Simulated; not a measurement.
## Polymorphs of PtAu2Se4

All numbers below come from an electronic-structure code, DFT PBE, scalar-relativistic, plane waves, PAW. All cells share a 420 eV cutoff and Γ-centred k meshes spaced at most about 0.3 Å⁻¹ (about 0.25 or finer for metals, 2π included). No spin polarisation.

Formation energies are uncorrected and refer to the elements' standard structures at the same level.

All energies are static (0 K, no zero-point motion). The comparison covers the computed candidates alone. No dispersion correction is applied, so the spacing and binding between layers, chains or molecules are poorly described (P-3m1), and this can change margins and order among such cells. Spin–orbit coupling, which can matter for Au and Pt, is left out. Kohn–Sham gaps at this level usually fall short of measured ones. The reference form of Se is held partly by dispersion forces, which this level lacks.

Invented guesses were relaxed alike, and ends that match in structure were merged. ΔE counts from the first row. Coordination counts Se atoms around Au and Pt (those within 1.25 times the shortest such distance or 1.15 times the sum of covalent radii; the shortest distance is added where it is long for a bond; a slash parts the counts of unlike sites).

```tsv
#	reached from	type and space group	atoms	Å³/atom	coordination	ΔE (meV/atom)	gap on mesh (eV)
1	a relaxed cell, shaken at random and relaxed again	P2/m (No. 10)	7	26.7	Pt 6, Au 2/4	0	0.08
2	MnCu2Cl4 type (Amm2), changed on relaxing	Cmmm (No. 65)	7	23.5	Pt 6, Au 6	77	0.00
3	Ta2NiS4 type (P-3m1)	P-3m1 (No. 164)	7	25.5	Pt 6, Au 3	258	0.00
4	Tl2PdCl4 type (P4/mmm)	P4/mmm (No. 123)	7	22.9	Pt 4, Au 8 from 3.0 Å	290	0.00
```

The lowest: Space group P2/m (No. 10), monoclinic, a = 7.121 Å, b = 3.765 Å, c = 7.235 Å, β = 105.8°. Around Pt lie 6 Se at 2.52–2.54 Å; Se on its first site has 1 Pt at 2.52 Å and 2 Au at 2.54 Å; Se on its second site is surrounded by 1 Au at 2.46 Å and 2 Pt at 2.54 Å; around Au on its first site lie 2 Se at 2.46 Å; around Au on its second site lie 4 Se at 2.54 Å. Its energy over the elements is −0.220 eV/atom. Whether it is stable depends on the other phases of the system, which aren't compared here. An observed structure of this formula, if there is one, may be missing.

```cif
data_structure
_symmetry_space_group_name_H-M 'P 1'
_symmetry_Int_Tables_number 1
_cell_length_a 7.1206
_cell_length_b 3.7653
_cell_length_c 7.2349
_cell_angle_alpha 90.000
_cell_angle_beta 105.781
_cell_angle_gamma 90.000
_cell_volume 186.67
loop_
_atom_site_label
_atom_site_type_symbol
_atom_site_fract_x
_atom_site_fract_y
_atom_site_fract_z
_atom_site_occupancy
Pt1 Pt 0.00000 0.00000 0.00000 1
Se1 Se 0.15460 0.00000 0.72544 1
Se2 Se 0.76997 0.50000 0.84793 1
Se3 Se 0.23003 0.50000 0.15207 1
Se4 Se 0.84540 0.00000 0.27456 1
Au1 Au 0.50000 0.50000 0.00000 1
Au2 Au 0.00000 0.50000 0.50000 1
```

The second: Space group Cmmm (No. 65), orthorhombic, a = 7.914 Å, b = 10.991 Å, c = 3.784 Å. Pt has 6 Se at 2.51–2.53 Å; Se on a site of symmetry m2m has 1 Pt at 2.51 Å and 4 Au at 2.75 Å; around Se on a site of symmetry 2mm lie 2 Pt at 2.53 Å and 2 Au at 2.76 Å; Au has 6 Se at 2.75–2.76 Å. Counting Se atoms around Au and Pt, the first has Pt 6, Au 2/4 and the second has Pt 6, Au 6. Cells relaxed within their symmetry can be saddle points.

```cif
data_structure
_symmetry_space_group_name_H-M 'P 1'
_symmetry_Int_Tables_number 1
_cell_length_a 6.7718
_cell_length_b 6.7718
_cell_length_c 3.7843
_cell_angle_alpha 90.000
_cell_angle_beta 90.000
_cell_angle_gamma 108.487
_cell_volume 164.58
loop_
_atom_site_label
_atom_site_type_symbol
_atom_site_fract_x
_atom_site_fract_y
_atom_site_fract_z
_atom_site_occupancy
Pt1 Pt 0.00000 0.00000 0.00000 1
Se1 Se 0.77128 0.22872 0.00000 1
Se2 Se 0.21189 0.21189 0.50000 1
Se3 Se 0.78811 0.78811 0.50000 1
Se4 Se 0.22872 0.77128 0.00000 1
Au1 Au 0.50000 0.00000 0.50000 1
Au2 Au 0.00000 0.50000 0.50000 1
```

Some types were kept out of the candidates beforehand, so the set may lack a known form.
